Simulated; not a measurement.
# Hf: the change of pressure with volume per atom

Equation of state of a cubic crystal from periodic Kohn-Sham density functional theory without spin; pressure corrected for the finite basis. The results are calculated, by a development build.

Cell of the first row (space group Fm-3m, No. 225):
```
CELL_PARAMETERS angstrom
0.00000 2.19710 2.19710
2.19710 0.00000 2.19710
2.19710 2.19710 0.00000
ATOMIC_POSITIONS crystal
Hf 0.00000 0.00000 0.00000
```

Settings of every row: formula Hf; structure type fcc; functional PBE; spin treatment none; k mesh 21x21x21; occupation method fermi-dirac; occupation width 0.061225619 eV; wave cutoff 700 eV; datasets soft-1 PAW; density cutoff ratio 4.

Limits: a cubic model structure, not a phase known at ambient conditions; the SCF threshold is loose for a stress in some rows; no spin-orbit coupling, which can matter with elements this heavy.

```csv
row,volume per atom (Å³),pressure (GPa),energy above lowest point (meV/atom)
1,21.213,6.94,27.9
2,21.664,4.411,11.97
3,22.115,2.092,2.86
4,22.567,?,?
5,23.018,-1.982,2.88
```

Question: what pressure should row 4 give?

Worked fit of pressure. Take u = (V_r/V)^(2/3) − 1 with V_r = 21.889 Å³ an atom, which is twice the finite (Eulerian) strain; such expansions in the strain, on which the Birch-Murnaghan equation of state is built, carry the rest volume and the bulk modulus. The shown rows have u = 0.02113, 0.00691, -0.00682, -0.03297. Least squares give pressure = 3.2285 + 168.78 × u + 325.77 × u² GPa; a straight line predicts inner rows, each left out in turn, worse (root mean square 0.15 against 0.0014 GPa). The rows lie off it by 0.000, 0.001, -0.001, 0.000. The pressure vanishes at u = -0.0199, or V = 22.56 Å³ an atom, and there the bulk modulus at fixed shape and fractions is B = −V dP/dV = (2/3)(1 + u) dP/du = 102 GPa. The withheld row has u = -0.02013, so the fit gives 3.2285 + 168.78 × (-0.02013) + 325.77 × (-0.02013)² = -0.037 GPa.

The calculation gave -0.034 GPa. The fit lies 0.003 GPa (8.8 % of the value, 0.034 % of the column's range) below it; its largest miss of a shown row is 0.001 GPa.

The other values of row 4: energy above lowest point 0 meV/atom.
